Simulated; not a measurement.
# Cu2F (P1): convergence with k mesh

Aim: find how far k mesh must go before the results for Cu2F settle, at PBEsol. This setting moves, with any that are tied to it; all else stays.

Program: an electronic-structure code. These are calculated values, not measurements. Logs are shortened: lines on timing, memory, paths and dates and some standing lists are left out, and cuts for length are marked.

## Step 1: The cell of the first run

The typed cell holds 3 atoms: a = 4.308 Å, b = 4.308 Å, c = 4.308 Å, α = 146.47°, β = 131.47°, γ = 60.28°.

The cell was built by a generator and needn't be a form met in nature.

The cell isn't the ideal one: atoms moved at random, drawn with an rms of 0.05 Å.

## Step 2: With k mesh 3 × 3 × 4

The input, input.yaml:

```yaml
crystal:
  lattice:
    - [-1.24269723, 1.7704366, 3.72537847]
    - [1.24269723, -1.7704366, 3.72537847]
    - [1.24269723, 1.7704366, -3.72537847]
  atoms:
    - { symbol: Cu, position: [0.351621, 0.349601, -0.002704] }
    - { symbol: Cu, position: [0.654192, 0.631545, -0.00367] }
    - { symbol: F, position: [0.000503, 0.019145, 0.017714] }
hamiltonian:
  xc: pbesol
  pseudopotentials: { kind: paw }
kpoints:
  mp_grid: { grid: [3, 3, 4] }
scf:
  occupations: { method: fermi_dirac, width: 0.1 }
output:
  forces: true
  stress: true
  eigenvalues: true
```

Potentials or basis: built-in PAW.

On the command line:

```bash
$ dft run input.yaml --threads 2 --pin off --max-ram 5632MiB --backend cpu --events-out ev --progress --plain --runs-dir out
```

Log:

```text
Warning: RAYON_NUM_THREADS=2 ignored (pool sized by the plan → 2); use --threads N
basis.fft_grid_basis auto: the FFT boxes are laid along the combinations [[1, 0, 1], [0, 1, 1], [0, 0, 1]] of the cell's own vectors, 3.541, 2.485 and 4.308 Å long. The dense box has 24×18×30 points. Along the cell's own vectors, as sized, it would have 30×30×30, 2.08 times as many. basis.fft_grid_basis: typed keeps the cell's own vectors: state it where this run's energies or levels are differenced outside the engine with another run's, or held beside a run that keeps those vectors.
Engine: dft, aarch64-unknown-linux-gnu
Pseudopotentials: kind: paw
Pseudopotential: Cu, paw, valence charge 19, recommended cutoff 420 eV (normal), Cu.paw
Pseudopotential: F, paw, valence charge 7, recommended cutoff 420 eV (normal), F.paw
Functional definition: PBEsol
  exchange = pbesol_x
  correlation = pbesol_c
Crystal: 3 atoms, lattice volume = 32.785 Å³
Basis set: ecut = 420 eV, 621 PW (Γ), FFT grids on a1+a3, a2+a3, a3, exchange–correlation on 48×36×60 points (8 copies of the dense FFT grid, shifted against one another)
Bands: 27, of which v1, the nominal top of the filled ones, is band 23 counted from 1 (22 counted from 0)
Symmetry: 1 space group operations
Space group: P1 (ITA 1), of the structure as read, at distance tolerance 3.2e-5 Å
k-points: 19 of 36 (time reversal used)
Non-local potential: Cu, projectors of the file, l = 0: 3, l = 1: 2, l = 2: 3, l = 3: 1
Non-local potential: F, projectors of the file, l = 0: 2, l = 1: 2, l = 2: 1
PAW form: soft (Blöchl's): semilocal exchange-correlation on the pseudo side does not see the compensation charge
PAW frozen core: Cu, regenerated for the run's functional, and the local potential with it (the file was generated under x = pbe(κ = 0.804, μ = 0.2195149727645171), c = pbe(β = 0.06672455060314922))
PAW frozen core: F, regenerated for the run's functional, and the local potential with it (the file was generated under x = pbe(κ = 0.804, μ = 0.2195149727645171), c = pbe(β = 0.06672455060314922))
PAW one-centre angular grid: Cu, 590 points (default); XC on 64 Gauss nodes
PAW one-centre angular grid: F, 110 points (default); XC on 64 Gauss nodes
Initial density: superposition of atomic densities (neutral atoms: chi_scale 0, normalization atom), corrected by the library's trained network
Initial wavefunctions: pseudopotential atomic-orbital guess
Functional: x = pbesol(κ = 0.804, μ = 0.12345679012345678), c = pbesol(β = 0.046)
SCF iter   1: F=—  HF=-13975.689328 eV  |F-HF|=—  |Δ(HF+E_count)|=         —  Δρ=2.66e-2  dr2=1.48e-1  ethr=1.77e-3  ⟨swp⟩=5.2  Hψ=1794  notcnv=0
preconditioner: auto → Kerker (q_TF=auto, 2.876 Å⁻¹)  [metal: Δε(μ)=0.182 eV  Ē_g=11.063 eV  σ=0.100 eV  W_gap=0.38  n_scr=10 (ndim 8)  ℏωp=34.9 eV  f_vac=0.000  D(μ)=0.62/eV (n_scr^D=2)]
SCF iter   2: F=—  HF=-13975.656944 eV  |F-HF|=—  |Δ(HF+E_count)|=   3.24e-2  Δρ=9.01e-3  dr2=2.67e-2  ethr=3.29e-4  ⟨swp⟩=2.8  Hψ=1004  notcnv=0  defer=1
SCF iter   3: F=—  HF=-13975.651914 eV  |F-HF|=—  |Δ(HF+E_count)|=   5.03e-3  Δρ=3.67e-3  dr2=4.59e-3  ethr=5.92e-5  ⟨swp⟩=1.9  Hψ=579  notcnv=0  defer=1
SCF iter   4: F=—  HF=-13975.650834 eV  |F-HF|=—  |Δ(HF+E_count)|=   1.08e-3  Δρ=1.27e-3  dr2=6.90e-4  ethr=1.02e-5  ⟨swp⟩=2.2  Hψ=686  notcnv=0  defer=1
SCF iter   5: F=—  HF=-13975.650618 eV  |F-HF|=—  |Δ(HF+E_count)|=   2.17e-4  Δρ=4.39e-4  dr2=1.02e-4  ethr=1.53e-6  ⟨swp⟩=1.8  Hψ=675  notcnv=0  defer=1
SCF iter   6: F=—  HF=-13975.650586 eV  |F-HF|=—  |Δ(HF+E_count)|=   3.17e-5  Δρ=9.97e-5  dr2=4.08e-6  ethr=2.26e-7  ⟨swp⟩=2.3  Hψ=775  notcnv=0  defer=1
SCF iter   7: F=—  HF=-13975.650581 eV  |F-HF|=—  |Δ(HF+E_count)|=   4.98e-6  Δρ=7.82e-5  dr2=1.38e-6  ethr=9.08e-9  ⟨swp⟩=2.0  Hψ=746  notcnv=0  defer=1
SCF iter   8: F=—  HF=-13975.650581 eV  |F-HF|=—  |Δ(HF+E_count)|=   1.29e-8  Δρ=6.26e-5  dr2=7.98e-7  ethr=3.07e-9  ⟨swp⟩=2.5  Hψ=944  notcnv=0  defer=1
SCF iter   9: F=-13975.650581 eV  HF=-13975.650581 eV  |F-HF|=4.63e-8  |Δ(HF+E_count)|=   1.61e-7  Δρ=1.35e-5  dr2=4.44e-8  ethr=2.22e-10  ⟨swp⟩=3.2  Hψ=2006  notcnv=0
SCF 1 converged in 9 iterations: F = -13975.650581 eV  dr2 = 4.44e-8
SCF converged after 9 iterations
Free energy (F): -13975.650581 eV
Harris-Foulkes:  -13975.650581 eV  (|F-HF|=4.63e-8)
Internal energy: -13975.632626 eV  (E = F + TS)
E sigma→0 (E₀):  -13975.641604 eV
Entropy (-TS):   -0.017954 eV (-5.985 meV/atom)
Fermi energy:    13.532993 eV
--- Per-component energies (eV) ---
  E_band       = -814.864161
  E_kinetic    = 806.820783
  E_local      = -9203.755747  (includes V_loc(G=0)·N_el)
  E_nonlocal   = 874.565623
  E_hartree    = 4013.735670
  E_xc         = -253.540119
  E_vxc        = -328.089445  (∫ρ·V_xc dr)
  E_paw        = -3460.853525  (= ΣΔE_a)
  E_vpaw       = -991.873845  (= ΣTr[D̂ρ^β])
  E_aug_tail   = 0.002432  (compensation charges beyond the density's cutoff)
  E_ewald      = -6753.062591
  E_core_change = 0.454847  (= ΣΔE_core)
  E_smearing   = -0.017954  (= −TS)
  E_closure    = -0.000000  (closes the sum)
  Σ components = -13975.650581   (vs F -13975.650581, Δ=0.00e0)
--- Forces (eV/Å), atoms counted from 1 ---
  atom   1  Cu     0.02108373     0.04045320    -2.20370516
  atom   2  Cu    -0.07325846    -0.05146131     2.22441897
  atom   3  F      0.05217139     0.01100798    -0.02068300
  max |Σ_I F_I| component: 3.08e-5 eV/Å
--- Stress (GPa, compression-positive) ---
        2.455933       0.154515      -0.633733
        0.154514      -9.146961       0.623421
       -0.633733       0.623421      17.577623
  P = ⅓ Tr σ = 3.6289 GPa (36.289 kbar)
--- Band table (eV; the first three rows and the last of 19) ---
  k-point 0: bands = ["-98.5539", "-98.5273", "-56.2653", "-56.0816", "-56.0393", "-56.0337", "-56.0267", "-56.0143", "-10.6290", "6.8548", "6.8941", "7.2206", "9.5744", "9.7297", "9.9300", "10.6011", "10.7216", "11.3115", "11.4431", "11.6522", "11.6879", "11.8240", "11.8896", "16.6256", "19.7817", "21.3445", "25.3665"]
  k-point 1: bands = ["-98.5492", "-98.5251", "-56.2567", "-56.0865", "-56.0816", "-56.0699", "-56.0188", "-56.0139", "-10.2801", "6.2764", "7.4333", "7.5412", "9.7762", "9.9399", "10.3045", "10.5263", "10.6947", "11.0644", "11.3492", "11.5041", "11.7742", "11.9117", "12.3819", "17.8549", "18.6697", "23.3436", "24.5021"]
  k-point 2: bands = ["-98.5443", "-98.5229", "-56.2474", "-56.1261", "-56.1093", "-56.0848", "-56.0214", "-56.0044", "-9.9298", "6.3883", "6.7391", "7.5506", "9.6586", "9.9278", "10.3817", "10.5249", "11.2306", "11.3796", "11.6440", "11.7272", "11.7855", "12.2807", "16.6701", "17.0783", "17.2142", "20.6853", "21.8717"]
  k-point 18: bands = ["-98.5442", "-98.5241", "-56.2459", "-56.1210", "-56.1067", "-56.0822", "-56.0253", "-56.0026", "-10.0038", "6.2497", "7.3540", "7.5377", "9.6453", "9.9317", "10.2445", "10.3111", "10.5336", "11.2986", "11.6946", "11.8121", "11.9374", "12.2067", "15.1690", "15.8580", "18.1522", "22.4120", "25.1647"]
```

It took 1.2 s on 2 threads of Arm Neoverse V1, shared host; peak memory 0.28 GiB.

Results:

```yaml
Free_energy: -13975.6506 eV
Pressure: 3.6 GPa
Largest_force: 2.226 eV/Å
Band_gap_on_the_k_mesh: none (metal or under the smearing width)
```

## Step 3: With k mesh 3 × 4 × 5

input.yaml: that of step 2 with these lines changed.

```diff
@@ -13,3 +13,3 @@
 kpoints:
-  mp_grid: { grid: [3, 3, 4] }
+  mp_grid: { grid: [3, 4, 5] }
 scf:
```

Potentials or basis: built-in PAW.

On the command line:

```bash
$ dft run input.yaml --threads 2 --pin off --max-ram 5632MiB --backend cpu --events-out ev --progress --plain --runs-dir out
```

It took 1.6 s on 2 threads of Arm Neoverse V1, shared host; peak memory 0.3 GiB.

Results:

| Item | Value |
| --- | --- |
| Free energy | -13975.5673 eV |
| Pressure | 3.9 GPa |
| Largest force | 2.246 eV/Å |
| Band gap on the k mesh | none (metal or under the smearing width) |

## Step 4: With k mesh 4 × 5 × 6

input.yaml: that of step 3 with these lines changed.

```diff
@@ -13,3 +13,3 @@
 kpoints:
-  mp_grid: { grid: [3, 4, 5] }
+  mp_grid: { grid: [4, 5, 6] }
 scf:
```

On the command line:

```bash
$ dft run input.yaml --threads 2 --pin off --max-ram 5632MiB --backend cpu --events-out ev --progress --plain --runs-dir out
```

Wall time 3.2 s (2 threads of Arm Neoverse V1, shared host); peak memory 0.34 GiB.

Results:

```
Free energy            : -13975.5989 eV
Pressure               : 3.7 GPa
Largest force          : 2.226 eV/Å
Band gap on the k mesh : none (metal or under the smearing width)
```

## Step 5: With k mesh 5 × 6 × 7

input.yaml: that of step 4 with these lines changed.

```diff
@@ -13,3 +13,3 @@
 kpoints:
-  mp_grid: { grid: [4, 5, 6] }
+  mp_grid: { grid: [5, 6, 7] }
 scf:
```

On the command line:

```bash
$ dft run input.yaml --threads 2 --pin off --max-ram 5632MiB --backend cpu --events-out ev --progress --plain --runs-dir out
```

Wall time 5.3 s (2 threads of Arm Neoverse V1, shared host); peak memory 0.37 GiB.

Results:

```yaml
Free_energy: -13975.5853 eV
Pressure: 3.9 GPa
Largest_force: 2.231 eV/Å
Band_gap_on_the_k_mesh: none (metal or under the smearing width)
```

## Step 6: With k mesh 6 × 8 × 9

input.yaml: that of step 5 with these lines changed.

```diff
@@ -13,3 +13,3 @@
 kpoints:
-  mp_grid: { grid: [5, 6, 7] }
+  mp_grid: { grid: [6, 8, 9] }
 scf:
```

Potentials or basis: built-in PAW.

On the command line:

```bash
$ dft run input.yaml --threads 2 --pin off --max-ram 5632MiB --backend cpu --events-out ev --progress --plain --runs-dir out
```

Run time: 11 s. Hardware: 2 threads of Arm Neoverse V1, shared host; peak memory 0.45 GiB.

It converged, with:

| Quantity | Value |
| --- | --- |
| Free energy | -13975.5971 eV |
| Pressure | 3.8 GPa |
| Largest force | 2.232 eV/Å |
| Band gap on the k mesh | none (metal or under the smearing width) |

## Step 7: With k mesh 8 × 10 × 12

input.yaml: that of step 6 with these lines changed.

```diff
@@ -13,3 +13,3 @@
 kpoints:
-  mp_grid: { grid: [6, 8, 9] }
+  mp_grid: { grid: [8, 10, 12] }
 scf:
```

On the command line:

```bash
$ dft run input.yaml --threads 2 --pin off --max-ram 5632MiB --backend cpu --events-out ev --progress --plain --runs-dir out
```

It took 23 s on 2 threads of Arm Neoverse V1, shared host; peak memory 0.63 GiB.

The run converged. Its results:

```
Free energy            : -13975.5902 eV
Pressure               : 3.8 GPa
Largest force          : 2.226 eV/Å
Band gap on the k mesh : none (metal or under the smearing width)
```

## Step 8: With k mesh 9 × 13 × 15

input.yaml: that of step 7 with these lines changed.

```diff
@@ -13,3 +13,3 @@
 kpoints:
-  mp_grid: { grid: [8, 10, 12] }
+  mp_grid: { grid: [9, 13, 15] }
 scf:
```

On the command line:

```bash
$ dft run input.yaml --threads 2 --pin off --max-ram 5632MiB --backend cpu --events-out ev --progress --plain --runs-dir out
```

It took 41 s on 2 threads of Arm Neoverse V1, shared host; peak memory 0.91 GiB.

The run converged. Its results:

```yaml
Free_energy: -13975.5906 eV
Pressure: 3.8 GPa
Largest_force: 2.223 eV/Å
Band_gap_on_the_k_mesh: none (metal or under the smearing width)
```

## Step 9: With k mesh 11 × 15 × 18

input.yaml: that of step 8 with these lines changed.

```diff
@@ -13,3 +13,3 @@
 kpoints:
-  mp_grid: { grid: [9, 13, 15] }
+  mp_grid: { grid: [11, 15, 18] }
 scf:
```

Potentials or basis: built-in PAW.

On the command line:

```bash
$ dft run input.yaml --threads 2 --pin off --max-ram 5632MiB --backend cpu --events-out ev --progress --plain --runs-dir out
```

Wall time 72 s (2 threads of Arm Neoverse V1, shared host); peak memory 1.3 GiB.

The run converged. Its results:

```
Free energy            : -13975.5909 eV
Pressure               : 3.8 GPa
Largest force          : 2.225 eV/Å
Band gap on the k mesh : none (metal or under the smearing width)
```

## Step 10: With k mesh 14 × 18 × 21

input.yaml: that of step 9 with these lines changed.

```diff
@@ -13,3 +13,3 @@
 kpoints:
-  mp_grid: { grid: [11, 15, 18] }
+  mp_grid: { grid: [14, 18, 21] }
 scf:
```

On the command line:

```bash
$ dft run input.yaml --threads 2 --pin off --max-ram 5632MiB --backend cpu --events-out ev --progress --plain --runs-dir out
```

It took 2.2 min on 2 threads of Arm Neoverse V1, shared host; peak memory 2.1 GiB.

Results (log left out):

| Item | Value |
| --- | --- |
| Free energy | -13975.5911 eV |
| Pressure | 3.8 GPa |
| Largest force | 2.225 eV/Å |
| Band gap on the k mesh | none (metal or under the smearing width) |

## Step 11: The series at a glance

```tsv
k mesh	energy less the tightest run, at zero smearing (meV/atom)	pressure (GPa)	largest force (eV/Å)	SCF cycles	CPU time (s)	peak memory (GiB)
3 × 3 × 4	-19.95	3.63	2.226	9	2.3	0.28
3 × 4 × 5	8.02	3.95	2.246	7	3	0.3
4 × 5 × 6	-2.46	3.72	2.226	9	6.2	0.34
5 × 6 × 7	2.25	3.91	2.231	9	10	0.37
6 × 8 × 9	-2.46	3.79	2.232	9	21	0.45
8 × 10 × 12	0.44	3.83	2.226	9	46	0.63
9 × 13 × 15	0.30	3.82	2.223	9	81	0.91
11 × 15 × 18	0.12	3.81	2.225	9	140	1.3
14 × 18 × 21	0.00	3.82	2.225	9	260	2.1
```

Against the tightest run, the energy stays within 1 meV/atom from 8 × 10 × 12 on; the pressure stays within 0.1 GPa from 4 × 5 × 6 on; the largest force stays within 0.005 eV/Å from 8 × 10 × 12 on. Meshes of other sizes hit other points, so gaps and Fermi surfaces needn't settle smoothly. The tightest run that finished is the yardstick and may itself not be fully converged.

Caveats: an odd number of electrons without spin polarisation forces a metal; a magnetic or distorted state may lie lower; the run has no spin polarisation; semilocal functionals often make such compounds metallic where correlation or magnetic order opens a gap, which also shifts bond lengths; the PAW data sets come from PBE, with cores solved anew for the run's functional, which leaves a small shift of forces and pressure.
